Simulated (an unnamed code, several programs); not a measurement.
An ordered 4-atom cell of Sr2TeS on the rocksalt lattice (R-3m), relaxed with PBE in the unnamed code (plane waves, PAW): the symmetry is R-3m (No. 166, trigonal); a = 4.497 Å, c = 22.285 Å in the conventional setting, 32.52 Å³ an atom. Around S lie 6 Sr at 3.09 Å; around Te lie 6 Sr at 3.30 Å; around Sr lie 3 S at 3.09 Å and 3 Te at 3.30 Å. The cell was then scaled with its shape and fractional coordinates held, which makes it stiffer than a relaxed compression. Simulation only: spin-unpolarised, and no claim that this is the phase found in nature.

```tsv
V (Å³/atom)	E (meV/atom)
30.567	16.40
32.518	0.00
33.494	3.25
34.469	12.66
```

(1) Pass a cubic E = c₀ + c₁u + c₂u² + c₃u³, with u = V − 32.762 Å³, through these points.

(2) Where is the minimum, and what bulk modulus follows?

(3) Predict the energy and the pressure at the withheld volume, 31.543 Å³.

Results:

(1) c₀ = 0.17, c₁ = +1.620, c₂ = 3.673, c₃ = -0.1972 (meV and Å³).

(2) dE/du = 0 at u = -0.217, so V₀ = 32.55 Å³. B = V₀ d²E/dV² = 32.55 × (2c₂ + 6c₃u) = 32.55 × 7.602 = 247 meV/Å³, and 1 meV/Å³ is 0.16022 GPa: 40 GPa. A third-order Birch-Murnaghan fit to all five points gives 32.54 Å³ and 39 GPa.

(3) With u = -1.219: E ≈ 4.01 meV and P = −dE/dV ≈ +1.32 GPa. The run gives 3.97 meV and, from its stress, +1.31 GPa.

Run times: 5 of the runs behind this (PBE single point; inputs of 4 atoms) took 3.5 to 4.2 s of wall time each (median 3.9 s), on 2 threads of Arm Neoverse V1. Launch command: `dft run input.yaml --threads 2 --pin off --max-ram 2764MiB --backend cpu --events-out ev --progress --plain --runs-dir out`. The hosts were shared with other jobs. The unnamed code was a development build.
